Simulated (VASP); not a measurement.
# C₂NF₃: constrained RPA: interaction by choice of target states

C₂NF₃, molecule in box, 6 atoms in the cell. PBE, constrained RPA for the effective Coulomb interaction; PAW potentials N_GW, C_GW, F_GW (PBE set).

Empty bands asked for: 150; Cutoff of the response function (eV): 100.

## Input

INCAR.step1:
```
ENCUT    = 420            # plane-wave cutoff, eV
PREC     = Accurate       # precision mode
ISMEAR   = -1             # smearing method
SIGMA    = 0.02           # smearing width, eV
LASPH    = T              # aspherical terms in the spheres
EDIFF    = 1E-7           # SCF threshold, eV
GGA      = PE             # functional
ALGO     = Normal         # electronic algorithm
NELM     = 150            # most SCF steps
LWAVE    = T              # write WAVECAR
LCHARG   = F              # write CHGCAR
```

INCAR.step2, as INCAR.step1 but for:
```
- ALGO = Normal
- NELM = 150
+ ALGO = Exact
+ NELM = 1
+ NBANDS = 167
+ LOPTICS = T
```

INCAR.step3:
```
ENCUT    = 420            # plane-wave cutoff, eV
PREC     = Accurate       # precision mode
ISMEAR   = -1             # smearing method
SIGMA    = 0.02           # smearing width, eV
LASPH    = T              # aspherical terms in the spheres
GGA      = PE             # functional
ALGO     = CRPA           # electronic algorithm
NBANDS   = 168            # bands
ENCUTGW  = 100            # cutoff of the response function
PRECFOCK = Fast         
LOCALIZED_BASIS= BLOCH        
LWAVE    = F              # write WAVECAR
LCHARG   = F              # write CHGCAR
NCRPA_BANDS= 15 16 17     
NTARGET_STATES= 15 16 17      
```

INCAR.step4, as INCAR.step3 but for:
```
- NCRPA_BANDS = 15 16 17
- NTARGET_STATES = 15 16 17
+ NCRPA_BANDS = 15 16 17 18 19
+ NTARGET_STATES = 15 16 17 18 19
```

INCAR.step6 changes the same tags again: NCRPA_BANDS = 15 16 17 18 19 20; NTARGET_STATES = 15 16 17 18 19 20.

INCAR.step7, as INCAR.step6 but for:
```
- NCRPA_BANDS = 15 16 17 18 19 20
- NTARGET_STATES = 15 16 17 18 19 20
+ NTARGET_STATES = 15 16 17 18 19
```

KPOINTS:
```
k-points
0
Gamma
  1 1 1
```

POSCAR:
```
C2NF3
1.0
    7.8400000000      0.0000000000      0.0000000000
    0.0000000000      8.4400000000      0.0000000000
    0.0000000000      0.0000000000      7.4800000000
N C F
1 2 3
Direct
    0.6491135200      0.3258353100      0.6326871600
    0.5807589200      0.4318187200      0.5690909100
    0.4924170900      0.5688092400      0.4868716600
    0.3508864800      0.5212500000      0.4059759400
    0.5929145400      0.6376954900      0.3673128400
    0.4517538200      0.6741646900      0.6113101600
```

Commands (each step's output is kept before the next begins):
```
cat potpaw_PBE.64/N_GW/POTCAR potpaw_PBE.64/C_GW/POTCAR potpaw_PBE.64/F_GW/POTCAR > POTCAR
cp INCAR.step1 INCAR
mpirun -np 4 vasp_std > vasp.out
cp INCAR.step2 INCAR
mpirun -np 4 vasp_std > vasp.out
cp INCAR.step3 INCAR
mpirun -np 4 vasp_std > vasp.out
rm WFULL*.tmp
cp INCAR.step4 INCAR
mpirun -np 4 vasp_std > vasp.out
rm WFULL*.tmp
mpirun -np 4 vasp_std > vasp.out
rm WFULL*.tmp
cp INCAR.step6 INCAR
mpirun -np 4 vasp_std > vasp.out
rm WFULL*.tmp
cp INCAR.step7 INCAR
mpirun -np 4 vasp_std > vasp.out
```

## Result

- Smallest screened Coulomb mean in the table (eV): 8.65
- Largest (eV): 9.23

Interaction by choice of target states:

| Target states | Number of target states | Screened Coulomb mean (eV) | Screened exchange between states (eV) | Bare exchange between states (eV) |
|---|---|---|---|---|
| HOMO | 3 | 9.23 | 0.51 | 0.65 |
| HOMO and LUMO | 5 | 8.99 | 0.69 | 1.02 |
| HOMO-1 to LUMO+1 | 5 | 8.99 | 0.69 | 1.02 |
| full screening, integrals of HOMO and LUMO | 5 | 8.65 | 0.50 | 1.02 |

Limits: the cutoff lies under the usual one of these potentials, so the numbers hold a basis-set error; levels of equal energy are kept together, so some of these choices give the same set; the molecule sits in a small periodic box, whose images bear on all the integrals, and no larger one was tried; the means run over equal and unlike pairs of target states, whose integrals can move in opposite directions.

VASP 6.6.1 took 1229 s on 4 cores (Intel Xeon 6975P-C (Granite Rapids)), a shared host.
